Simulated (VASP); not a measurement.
# SiGe (Pm-3m) in VASP: notebook, part 2 of 2

VASP 6.6.1.

## Step 4: Single point, PBE-based screened hybrid

Contents of POSCAR:

```
SiGe
1.0
    3.2101506375      0.0000000000      0.0000000000
    0.0000000000      3.2101506375      0.0000000000
    0.0000000000      0.0000000000      3.2101506375
Ge Si
1 1
Direct
    0.0000000000      0.0000000000      0.0000000000
    0.5000000000      0.5000000000      0.5000000000
```

Contents of INCAR.step1:

```
SYSTEM = SiGe
PREC = Accurate
ENCUT = 520
EDIFF = 1E-5
ISMEAR = -1
SIGMA = 0.02
LREAL = .FALSE.
LASPH = .TRUE.
NELM = 100
ALGO = Normal
ISIF = 2
LWAVE = .TRUE.
NBANDS = 16
GGA = PE
```

Contents of INCAR.step2:

```
SYSTEM = SiGe
PREC = Accurate
ENCUT = 520
EDIFF = 1E-6
ISMEAR = -1
SIGMA = 0.02
LREAL = .FALSE.
LASPH = .TRUE.
NELM = 100
ALGO = Normal
ISIF = 2
LWAVE = .FALSE.
LCHARG = .TRUE.
GGA = PE
LHFCALC = .TRUE.
AEXX = 0.05
HFSCREEN = 0.3
PRECFOCK = Normal
LELF = .TRUE.
LVHAR = .TRUE.
NBANDS = 16
ISTART = 1
```

Contents of KPOINTS:

```
regular mesh
0
G
  4 4 4
  0 0 0
```

Potentials or basis: VASP PAW PBE potentials, release 64 (Ge_d, Si).

Command:

```sh
cat potpaw_PBE.64/Ge_d/POTCAR potpaw_PBE.64/Si/POTCAR > POTCAR
cp INCAR.step1 INCAR
mpirun -np 1 vasp_std > vasp.out
cp INCAR.step2 INCAR
mpirun -np 1 vasp_std > vasp.out
```

OUTCAR:

```text
SYSTEM = SiGe
   PREC = Accurate
   ENCUT = 520
   EDIFF = 1E-6
   ISMEAR = -1
   LREAL = .FALSE.
   LASPH = .TRUE.
   NELM = 100
   ISIF = 2
   GGA = PE
   LHFCALC = .TRUE.
   AEXX = 0.05
   HFSCREEN = 0.3
   PRECFOCK = Normal
   ISTART = 1

 ion  position               nearest neighbor table
   1  0.000  0.000  0.000-   2 2.78   2 2.78   2 2.78   2 2.78   2 2.78   2 2.78   2 2.78   2 2.78

   2  0.500  0.500  0.500-   1 2.78   1 2.78   1 2.78   1 2.78   1 2.78   1 2.78   1 2.78   1 2.78

  LATTYP: Found a simple cubic cell.
 ALAT       =     3.2101506375

  Lattice vectors:

 A1 = (   3.2101506375,   0.0000000000,   0.0000000000)
 A2 = (   0.0000000000,   3.2101506375,   0.0000000000)
 A3 = (   0.0000000000,   0.0000000000,   3.2101506375)

Analysis of symmetry for initial positions (statically):
=====================================================================
 Subroutine PRICEL returns:
 Original cell was already a primitive cell.

 Routine SETGRP: Setting up the symmetry group for a
 simple cubic supercell.

 Subroutine GETGRP returns: Found 48 space group operations
 (whereof 48 operations were pure point group operations)
 out of a pool of 48 trial point group operations.

The static configuration has the point symmetry O_h .

Analysis of symmetry for dynamics (positions and initial velocities):
=====================================================================
 Subroutine PRICEL returns:
 Original cell was already a primitive cell.

 Routine SETGRP: Setting up the symmetry group for a
 simple cubic supercell.

 Subroutine GETGRP returns: Found 48 space group operations
 (whereof 48 operations were pure point group operations)
 out of a pool of 48 trial point group operations.

The dynamic configuration has the point symmetry O_h .

 Subroutine INISYM returns: Found 48 space group operations
 (whereof 48 operations are pure point group operations),
 and found     1 'primitive' translations

----------------------------------------------------------------------------------------

                                     Primitive cell

  volume of cell :      33.0808

  direct lattice vectors                    reciprocal lattice vectors
     3.210150637  0.000000000  0.000000000     0.311511861  0.000000000  0.000000000
     0.000000000  3.210150637  0.000000000     0.000000000  0.311511861  0.000000000
     0.000000000  0.000000000  3.210150637     0.000000000  0.000000000  0.311511861

  length of vectors
     3.210150637  3.210150637  3.210150637     0.311511861  0.311511861  0.311511861

  position of ions in fractional coordinates (direct lattice)
     0.000000000  0.000000000  0.000000000
     0.500000000  0.500000000  0.500000000

  ion indices of the primitive-cell ions
   primitive index   ion index
                 1           1
                 2           2

----------------------------------------------------------------------------------------
[... 29 lines left out ...]
  0.500000  0.000000  0.000000      3.000000
  0.250000  0.250000  0.000000     12.000000
  0.500000  0.250000  0.000000     12.000000
  0.500000  0.500000  0.000000      3.000000
  0.250000  0.250000  0.250000      8.000000
  0.500000  0.250000  0.250000     12.000000
  0.500000  0.500000  0.250000      6.000000
  0.500000  0.500000  0.500000      1.000000
   k-points           NKPTS =     10   k-points in BZ     NKDIM =     64   number of bands    NBANDS=     16
   number of dos      NEDOS =    301   number of ions     NIONS =      2
   total plane-waves  NPLWV =  13824
   dimension x,y,z NGX =    24 NGY =   24 NGZ =   24
   dimension x,y,z NGXF=    48 NGYF=   48 NGZF=   48
   ions per type =               1   1
   NGX,Y,Z   is equivalent  to a cutoff of  12.43, 12.43, 12.43 a.u.
   NGXF,Y,Z  is equivalent  to a cutoff of  24.86, 24.86, 24.86 a.u.
 SYSTEM =  SiGe
   PREC   = accura    normal or accurate (medium, high low for compatibility)
   ISTART =      1    job   : 0-new  1-cont  2-samecut
   ICHARG =      0    charge: 1-file 2-atom 10-const
   ISPIN  =      1    spin polarized calculation?
   LNONCOLLINEAR =      F non collinear calculations
   LSORBIT =      F    spin-orbit coupling
   LASPH  =      T    aspherical Exc in radial PAW
   ENCUT  =  520.0 eV  38.22 Ry    6.18 a.u.   5.97  5.97  5.97*2*pi/ulx,y,z
   NELM   =    100;   NELMIN=  2; NELMDL=  0     # of ELM steps
   EDIFF  = 0.1E-05   stopping-criterion for ELM
   LREAL  =      F    real-space projection
   EDIFFG = 0.1E-04   stopping-criterion for IOM
   NSW    =      0    number of steps for IOM
   IBRION =     -1    ionic relax: 0-MD 1-quasi-New 2-CG
   NFREE  =      0    steps in history (QN), initial steepest desc. (CG)
   ISIF   =      2    stress and relaxation
   ISYM   =      3    0-nonsym 1-usesym 2-fastsym
   POTIM  = 0.5000    time-step for ionic-motion
   TEBEG  =    0.0;   TEEND  =   0.0 temperature during run
   PSTRESS=    0.0 pullay stress
   NELECT =      18.0000    total number of electrons
   NUPDOWN=      -1.0000    fix difference up-down
   EMIN   =  10.00;   EMAX   =-10.00  energy-range for DOS
   EFERMI =   0.00;   METHOD = LEGACY
   ISMEAR =    -1;   SIGMA  =   0.02  broadening in eV -4-tet -1-fermi 0-gaus
   EFERMI_NEDOS =   21; number of points for ismear=-14 and -15
   IALGO  =     38    algorithm
   IMIX   =      1    mixing-type and parameters
     AMIX     =   0.40;   BMIX     =  1.00
     AMIX_MAG =   1.60;   BMIX_MAG =  1.00
  volume/ion in A,a.u.               =      16.54       111.62
  Fermi-wavevector in a.u.,A,eV,Ry     =   1.336514  2.525646 24.303683  1.786270
  Thomas-Fermi vector in A             =   2.465135
   LORBIT       =      0    0 simple, 1 ext, 2 COOP (PROOUT), +10 PAW based schemes
   GGA     = PE    functional components
   LHFCALC =     T    Hartree Fock is set to
   PRECFOCK=normal    Normal, Fast or Accurate (Low or Medium for compatibility)
   ENCUT4O =  -1.0   cutoff for four orbital integrals eV
   NKREDX  =     1    reduce k-point grid by
   NKREDY  =     1    reduce k-point grid by
   NKREDZ  =     1    reduce k-point grid by
   AEXX    =    0.0500 exact exchange contribution
   HFSCREEN=    0.3000 screening length (either q_TF or 0.3 A-1)
   HFSCREENC=   0.3000 screening length for correlation (either q_TF or 0.3 A-1)
   ENCUTFOCK=  -1.0 apply spherical cutoff to Coloumb kernel
   IVDW    =     0    specifies the selected vdW correction
   LEPSILON=     F    determine dielectric tensor
   LRPA    =     F    only Hartree local field effects (RPA)
 non-spin polarized calculation
  energy-cutoff  :      520.00
  volume of cell :       33.08
 maximum number of plane-waves:       912
 NGX is ok and might be reduce to    24
  NGX = 18; NGY = 18; NGZ = 18

 number of electron      17.9999973 magnetization

 Free energy of the ion-electron system (eV)
  ---------------------------------------------------
  ext. energy  EPLUGINS =         0.00000000
  ---------------------------------------------------
  free energy    TOTEN  =        -9.35134404 eV

  energy without entropy =       -9.34919277  energy(sigma->0) =       -9.35026840

 E-fermi :   8.6359     XC(G=0): -10.9558

 val. band max:        7.7920270957   @ k =   0.0000   0.0000   0.0000
 cond. band min:       8.6838978694   @ k =   0.2500   0.0000   0.0000
 fundamental gap:      0.8918707736
 Fermi energy:         8.6359399840

 k-point     1 :       0.0000    0.0000    0.0000
  band No.  band energies     occupation
      1     -17.0965      2.00000
      2     -17.0965      2.00000
      3     -17.0518      2.00000
      4     -17.0518      2.00000
      5     -17.0518      2.00000
      6      -5.7453      2.00000
[... 167 lines left out ...]
      3     -17.0883      2.00000
      4     -17.0198      2.00000
      5     -17.0198      2.00000
      6       2.9405      2.00000
[... 8 lines left out ...]
     15      28.2675      0.00000
     16      28.5022      0.00000

------------------------ aborting loop because EDIFF is reached ----------------------------------------

  FORCE on cell =-STRESS in cart. coord.  units (eV):
  Direction    XX          YY          ZZ          XY          YZ          ZX
  --------------------------------------------------------------------------------------
  -------------------------------------------------------------------------------------
  Total       -0.0639657     -0.0639657     -0.0639657      0.0000000      0.0000000      0.0000000
  in kB       -3.0980026     -3.0980026     -3.0980026      0.0000000      0.0000000      0.0000000
  external PRESSURE =      -3.0980026 kB  Pullay stress =       0.0000000 kB

 VOLUME and BASIS-vectors are now :
 -----------------------------------------------------------------------------
  energy-cutoff  :      520.00
  volume of cell :       33.08
      direct lattice vectors                 reciprocal lattice vectors
     3.210150637  0.000000000  0.000000000     0.311511861  0.000000000  0.000000000
     0.000000000  3.210150637  0.000000000     0.000000000  0.311511861  0.000000000
     0.000000000  0.000000000  3.210150637     0.000000000  0.000000000  0.311511861

 POSITION                                       TOTAL-FORCE (eV/Angst)
 -----------------------------------------------------------------------------------
      0.00000      0.00000      0.00000         0.000000      0.000000      0.000000
      1.60508      1.60508      1.60508         0.000000      0.000000      0.000000
 -----------------------------------------------------------------------------------
    total drift:                               -0.000001      0.000000     -0.000000

  FREE ENERGIE OF THE ION-ELECTRON SYSTEM (eV)
  ---------------------------------------------------
  free  energy   TOTEN  =        -9.3513440397 eV

  energy  without entropy=       -9.3491927698  energy(sigma->0) =       -9.35026840
```

It took 96 s on 1 thread of Intel Xeon 6975P-C (Granite Rapids), shared host; peak memory 0.25 GiB.

What came out:

```
Free energy            : -9.3513 eV
Pressure               : -0.3 GPa
Band gap on the k mesh : none (metal or under the smearing width)
```

Caveat: the k mesh is coarse (spacing up to 0.49 Å⁻¹), so the values aren't converged; the PAW data sets were made with another functional, which shifts forces and pressure a little.

## Step 5: Overview

```csv
level,k mesh,exchange at q = 0,grid for exact exchange (PRECFOCK),screening parameter,share of exact exchange,mesh quality,gap on the mesh (eV),pressure (GPa)
HSE06,4 × 4 × 4,truncated,Normal,0.2079 1/A,-,coarse,none,-2.3
PBE,6 × 6 × 6,-,-,-,-,not flagged,none,4.4
PBE-based screened hybrid,4 × 4 × 4,truncated,Normal,0.3,0.05,coarse,none,-0.3
```

Alike in all rows: task single point; potentials or basis VASP PAW PBE potentials, release 64 (Ge_d, Si); no spin polarisation; cell as given; cutoff (eV) 520; smearing fermi-dirac 0.02 eV.

Caveats: some runs use coarse meshes; the PAW data sets were made with another functional, which shifts forces and pressure a little (some runs).

Total energies depend on the potentials used, so only differences within one code and one set of settings carry meaning.
